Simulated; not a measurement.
# Polymorphs of AlAsPd₃

The calculation used DFT PBE, scalar-relativistic, plane waves, PAW. Settings: cutoff 420 eV, Γ-centred meshes spaced at most about 0.3 Å⁻¹, and about 0.25 Å⁻¹ or finer for metals (2π included), Gaussian smearing. No spin polarisation.

Energies over the elements count from the elements' standard structures at the same level, with no fitted energy shifts.

Temperature and zero-point effects are left out. The comparison covers the computed candidates alone. The reference form of As is held partly by dispersion forces, which this level lacks.

Invented guesses were relaxed alike, and ends that match in structure were merged. ΔE counts from the first row. Coordination counts Al or Pd atoms around As (for each partner element, those within 1.25 times its shortest distance or 1.15 times the sum of covalent radii, where it is the nearest in units of that sum or under 1.3; the shortest distance is added where it is long for a bond). The ends were matched against large subsets of the Crystallography Open Database and the Materials Project, so a missing match doesn't prove that a structure is unreported.

| # | reached from | type and space group | atoms | Å³/atom | coordination | ΔE (meV/atom) | gap on mesh (eV) | in databases |
| --- | --- | --- | --- | --- | --- | --- | --- | --- |
| 1 | Tb3InN type (Pm-3m) | antiperovskite, Pm-3m (No. 221) | 5 | 19.9 | As 6 | 0 | 0.00 | no match |
| 2 | KZnF3 type (Pm-3m) | antiperovskite, Pm-3m (No. 221) | 5 | 19.0 | As 12 from 3.2 Å | 65 | 0.00 | no match |
| 3 | random cell | P4/mmm (No. 123) | 5 | 19.9 | As 6 | 178 | 0.00 | no match |

The lowest: Space group Pm-3m (No. 221), cubic, a = 4.635 Å. Al has 12 Pd at 3.28 Å; As has 6 Pd at 2.32 Å; Pd has 2 As at 2.32 Å, 4 Al at 3.28 Å and 8 Pd at 3.28 Å. Its energy over the elements is +0.13 eV/atom. A positive value: parting into the elements would lower its energy. An observed structure of this formula, if there is one, may be missing.

```
Al As Pd
1.0
     4.63476    0.00000    0.00000
     0.00000    4.63476    0.00000
     0.00000    0.00000    4.63476
Al As Pd
1 1 3
Cartesian
  0.0000 0.0000 0.0000
  2.3174 2.3174 2.3174
  2.3174 2.3174 0.0000
  0.0000 2.3174 2.3174
  2.3174 0.0000 2.3174
```

The second: Space group Pm-3m (No. 221), cubic, a = 4.565 Å. Al has 6 Pd at 2.28 Å; around As lie 12 Pd at 3.23 Å; around Pd lie 2 Al at 2.28 Å, 4 As at 3.23 Å and 8 Pd at 3.23 Å. Counting Al or Pd atoms around As, the first has As 6 and the second has As 12 from 3.2 Å. Cells relaxed within their symmetry can be saddle points. Some candidate types were left out of the draw beforehand, so a known form may be missing.
